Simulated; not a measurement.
# Polymorphs of Ge₃Cl₂

All numbers below come from an electronic-structure code, DFT PBE, scalar-relativistic, plane waves, PAW. Settings: cutoff 420 eV, Γ-centred meshes spaced at most about 0.3 Å⁻¹, and about 0.25 Å⁻¹ or finer for metals (2π included), Gaussian smearing. No spin polarisation.

Energies over the elements count from the elements' standard structures at the same level (Cl₂ as a molecule), with no fitted energy shifts.

Temperature and zero-point effects are left out. Larger cells and other orderings weren't all tried, so the list isn't exhaustive. No dispersion correction is applied, so the spacing and binding between layers, chains or molecules are poorly described (P-3m1 at 30.4 Å³/atom, Cmme, P-3m1 at 33.2 Å³/atom), and this can change margins and order among such cells. Kohn–Sham gaps at this level usually fall short of measured ones.

Invented guesses were relaxed alike, and ends that match in structure were merged. ΔE counts from the first row. Coordination counts Cl atoms around Ge (those within 1.25 times the shortest such distance or 1.15 times the sum of covalent radii; the shortest distance is added where it is long for a bond; a slash parts the counts of unlike sites). The ends were matched against large subsets of the Crystallography Open Database and the Materials Project, so a missing match doesn't prove that a structure is unreported.

```tsv
#	reached from	type and space group	atoms	Å³/atom	coordination	ΔE (meV/atom)	gap on mesh (eV)	in databases
1	a cell proposed by chemical analogy	P-3m1 (No. 164)	10	30.4	Ge 1/3 from 3.8 Å	0	0.00	no match
2	a cell proposed by chemical analogy	Cmme (No. 67)	10	29.3	Ge 1/2 from 3.9 Å	29	0.15	no match
3	a cell proposed by chemical analogy	P-3m1 (No. 164)	5	33.2	Ge 4 from 4.8 Å/6 from 2.7 Å	170	0.00	no match
4	Mg3P2 type (Pn-3m)	Pn-3m (No. 224)	10	28.8	Ge 4 from 2.9 Å	957	0.00	no match
```

The lowest: Space group P-3m1 (No. 164), trigonal, a = 4.158 Å, c = 20.277 Å. Ge on its first site has 1 Cl at 2.18 Å and 3 Ge at 2.50 Å; around Ge on its second site lie 1 Cl at 2.18 Å and 3 Ge at 2.52 Å; Ge on its third site has 4 Ge at 2.49–2.52 Å; around Cl on its first site lies 1 Ge at 2.18 Å; around Cl on its second site lies 1 Ge at 2.18 Å. Its energy over the elements is −0.46 eV/atom. Whether it is stable depends on the other phases of the system, which aren't compared here. An observed structure of this formula, if there is one, may be missing.

Space group P-3m1 (No. 164). a = 4.158 Å, b = 4.158 Å, c = 20.277 Å, α = 90.00°, β = 90.00°, γ = 120.00°
| atom | site | symmetry | x | y | z |
| --- | --- | --- | --- | --- | --- |
| Ge | 2d | 3m. | 0.6667 | 0.3333 | 0.9827 |
| Ge | 2d | 3m. | 0.3333 | 0.6667 | 0.5994 |
| Ge | 2c | 3m. | 0.0000 | 0.0000 | 0.5615 |
| Cl | 2d | 3m. | 0.6667 | 0.3333 | 0.8751 |
| Cl | 2d | 3m. | 0.3333 | 0.6667 | 0.7070 |

The second: Space group Cmme (No. 67), orthorhombic, a = 4.165 Å, b = 22.588 Å, c = 6.237 Å. Ge on a site of symmetry m has 1 Cl at 2.17 Å and 3 Ge at 2.52 Å; around Ge on a site of symmetry mm2 lie 4 Ge at 2.52–2.53 Å; Cl has 1 Ge at 2.17 Å. Counting Cl atoms around Ge, the first has Ge 1/3 from 3.8 Å and the second has Ge 1/2 from 3.9 Å. The first and the second both hold Ge–Ge nets. Cells relaxed within their symmetry can be saddle points.

```yaml
crystal:
  lattice:
    - [2.08269, -11.29382, 0.00000]
    - [2.08269, 11.29382, 0.00000]
    - [0.00000, 0.00000, 6.23749]
  atoms:
    - { symbol: Ge, position: [0.33244, 0.66756, 0.38590] }
    - { symbol: Ge, position: [0.83244, 0.16756, 0.61410] }
    - { symbol: Ge, position: [0.25000, 0.75000, 0.11471] }
    - { symbol: Ge, position: [0.75000, 0.25000, 0.88529] }
    - { symbol: Ge, position: [0.66756, 0.33244, 0.61410] }
    - { symbol: Ge, position: [0.16756, 0.83244, 0.38590] }
    - { symbol: Cl, position: [0.41944, 0.58056, 0.23803] }
    - { symbol: Cl, position: [0.91944, 0.08056, 0.76197] }
    - { symbol: Cl, position: [0.58056, 0.41944, 0.76197] }
    - { symbol: Cl, position: [0.08056, 0.91944, 0.23803] }
```

Some types were kept out of the candidates beforehand, so the set may lack a known form.
